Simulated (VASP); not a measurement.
# MoS₂: options of its dispersion term

MoS₂, R3m (no. 160), 3 atoms in the cell. PBE with D2; PAW potentials Mo_sv, S (PBE set). VASP 6.6.1.

Wanted: energy within 2 meV/atom; pressure within 0.1 GPa.

POSCAR:
```
MoS2
1.0
    1.5800000000      0.9122134253      6.1500000000
   -1.5800000000      0.9122134253      6.1500000000
    0.0000000000     -1.8244268506      6.1500000000
Mo S
1 2
Direct
    0.0000000000      0.0000000000      0.0000000000
    0.4170000000      0.4170000000      0.4170000000
    0.2500000000      0.2500000000      0.2500000000
```

## Inputs of the D2 term

| Inputs of the D2 term | Energy less reference (meV/atom) | Pressure (GPa) | SCF iterations | Time (s) |
|---|---|---|---|---|
| default | 0.0 | 4.36 | 15 | 124 |
| VDW_RADIUS = 15 | 2.7 | 4.41 | 15 | 92 |
| VDW_RADIUS = 25 | 0.5 | 4.37 | 15 | 91 |
| VDW_RADIUS = 80 | -0.1 | 4.36 | 15 | 97 |
| VDW_S6 = 0.6 | 52.6 | 4.53 | 15 | 109 |
| VDW_D = 15.0 | -21.9 | 3.68 | 15 | 106 |
| VDW_D = 30.0 | 24.0 | 5.30 | 15 | 101 |

Chosen: default; no other choice that stays within half of the tolerance saves 30 % of the time.

## The input

INCAR:
```
SYSTEM = MoS2
  PREC = Accurate
  ENCUT = 520
  EDIFF = 1E-7
  ISMEAR = 0
  SIGMA = 0.02
  LREAL = .FALSE.
  LASPH = .TRUE.
  ALGO = Normal
  NELM = 100
  ISIF = 2
  LWAVE = .FALSE.
  LCHARG = .FALSE.
  IVDW = 1
```

KPOINTS:
```
k-points
0
Gamma
  7 7 7
```

Commands:
```
cat potpaw_PBE.64/Mo_sv/POTCAR potpaw_PBE.64/S/POTCAR > POTCAR
mpirun -np 1 vasp_std > vasp.out
```

Limits: the k mesh, the cutoff and the smearing weren't tested, and some of these options change the model, not its accuracy.

The chosen input took VASP 6.6.1 124 s on 1 core (Intel Xeon Platinum 8488C (Sapphire Rapids)), a shared host.
